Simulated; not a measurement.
Theory: DFT PBE, scalar-relativistic, plane waves, PAW. All cells share a 420 eV cutoff and Γ-centred k meshes spaced at most about 0.3 Å⁻¹ (about 0.25 or finer for metals, 2π included). No spin polarisation.

Temperature and zero-point effects are left out.

Compare these two cells of Si2Sn3, each relaxed at this level.

A.

```
CELL_PARAMETERS angstrom
3.63241 0.00000 0.00000
-1.81620 3.14576 0.00000
0.00000 0.00000 21.00164
ATOMIC_POSITIONS crystal
Si 0.00000 0.00000 0.93399
Si 0.00000 0.00000 0.06601
Si 0.00000 0.00000 0.50000
Si 0.33333 0.66667 0.00000
Sn 0.00000 0.00000 0.71088
Sn 0.00000 0.00000 0.28912
Sn 0.33333 0.66667 0.83219
Sn 0.33333 0.66667 0.16781
Sn 0.33333 0.66667 0.41421
Sn 0.33333 0.66667 0.58579
```

B.

```
CELL_PARAMETERS angstrom
-1.67791 1.67791 10.17172
1.67791 -1.67791 10.17172
1.67791 1.67791 -10.17172
ATOMIC_POSITIONS crystal
Si 0.27175 0.27175 0.00000
Si 0.72825 0.72825 0.00000
Sn 0.87762 0.87762 0.00000
Sn 0.12238 0.12238 0.00000
Sn 0.50000 0.50000 0.00000
```

Problem. Which would you expect to be lower, and how large is the difference?

Solution. B is lower, by 13 meV/atom. A has space group P-6m2 (No. 187), 24.0 Å³/atom and no gap on its mesh; B has space group I4/mmm (No. 139), 22.9 Å³/atom and no gap. Counting Si atoms around Sn (those within 1.25 times the shortest such distance or 1.15 times the sum of covalent radii; the shortest distance is added where it is long for a bond; a slash parts the counts of unlike sites), A has Sn 2 from 4.4 Å/3/3+1 from 3.0 Å and B has Sn 5 from 3.0 Å/2+8 from 4.6 Å. The denser one is the lower, and pressure would at first widen the difference. Even the lower one lies +0.26 eV/atom against the reference forms of the elements (uncorrected), so neither is stable at this level. Both come from invented guesses. The lowest form computed isn't among them: it has space group P6_3/mmc (No. 194), 24.5 Å³/atom and lies 55 meV/atom below the best shown.

The k mesh leaves some 4 meV/atom of noise in the energy of each metallic cell. Cells relaxed within their symmetry can be saddle points. Some types were kept out of the candidates beforehand, so the set may lack a known form.
